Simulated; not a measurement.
# Calculated with an electronic-structure code: Cl, relaxation

Launch command:

```bash
dft run input.yaml --threads 2 --pin off --max-ram 3584MiB --backend cpu --events-out ev --progress --plain --runs-dir out
```

The input file (plane waves):

```yaml
crystal:
  lattice:
    - [3.16344401, 2.20752544, 0.03820983]
    - [3.12650672, -2.15353454, 0.03055183]
    - [-0.08993865, -0.01464014, -8.29373725]
  atoms:
    - { symbol: Cl, position: [0.100157, 0.897582, 0.874903] }
    - { symbol: Cl, position: [0.364313, 0.610456, 0.40384] }
    - { symbol: Cl, position: [0.862767, 0.211523, 0.099443] }
    - { symbol: Cl, position: [0.677806, 0.351926, 0.598674] }
kpoints:
  mp_grid: { grid: [5, 5, 2], shift: [0.5, 0.5, 0.0] }
magnetization:
  noncollinear: true
  spin_orbit: true
scf:
  occupations: { method: fermi_dirac }
  lower_state_search: "off"
hamiltonian:
  pseudopotentials: { kind: paw_fr }
  xc: pbe
basis:
  ecutwfc: 420
  fft_grid_basis: typed
relax:
  max_steps: 40
output:
  forces: true
  stress: true
  eigenvalues: true
  bader: true
  populations: true
  elf: true
  write_potential: true
  volumetric_format: npy
  dos:
    e_range: [-12, 8]
    de: 0.05
    projected: { site_lists: { Cl: [Cl] } }
    method: { smearing: { sigma: 0.1, scheme: gaussian } }
checkpoint:
  read: saved_state
```

Origin of the cell: a known structure type with other elements, at an estimated volume, so it need not be a known compound.

The smearing width isn't typed, so it takes its default of 0.1 eV.

The saved state is a converged single point of the same cell.

Steps:

```
step  ΔF (meV/atom)  max force component (eV/Å)  SCF iterations  step was
   1            0.0                       1.604               6  accepted
   2          -61.7                       0.867               6  accepted
   3          -73.0                       0.416               6  accepted
   4          -77.6                       0.105               5  accepted
   5          -78.0                       0.090               6  accepted
   6          -78.3                       0.005               5  accepted
   7          -78.3                       0.005               2  accepted
   8          -78.3                       0.003               5  accepted
```

Before:

Space group P1 (No. 1); the run's cell has a = 3.858 Å, b = 3.797 Å, c = 8.294 Å, α = 90.92°, β = 91.13°, γ = 69.46°. Shortest distances: Cl–Cl 2.04 Å.

The relaxed structure.

Space group P1 (No. 1); the run's cell has a = 3.858 Å, b = 3.797 Å, c = 8.294 Å, α = 90.92°, β = 91.13°, γ = 69.46°. Shortest distances: Cl–Cl 2.03 Å.

```yaml
crystal:
  lattice:
    - [3.16344, 2.20753, 0.03821]
    - [3.12651, -2.15353, 0.03055]
    - [-0.08994, -0.01464, -8.29374]
  atoms:
    - { symbol: Cl, position: [0.06517, 0.94992, 0.88766] }
    - { symbol: Cl, position: [0.43550, 0.58484, 0.38685] }
    - { symbol: Cl, position: [0.84324, 0.17867, 0.10128] }
    - { symbol: Cl, position: [0.66113, 0.35806, 0.60106] }
```

| Quantity | Value |
| --- | --- |
| Free energy lowered by | 78.3 meV/atom |
| Final pressure | 0.79 GPa |
| Relaxation steps listed | 8 |
| Gap on the mesh | 2.25 eV |

Caveats: the SCF threshold is looser than advised for a stress.

Time: 240 s of wall time on 2 CPU thread(s) of a shared host, from a saved density.
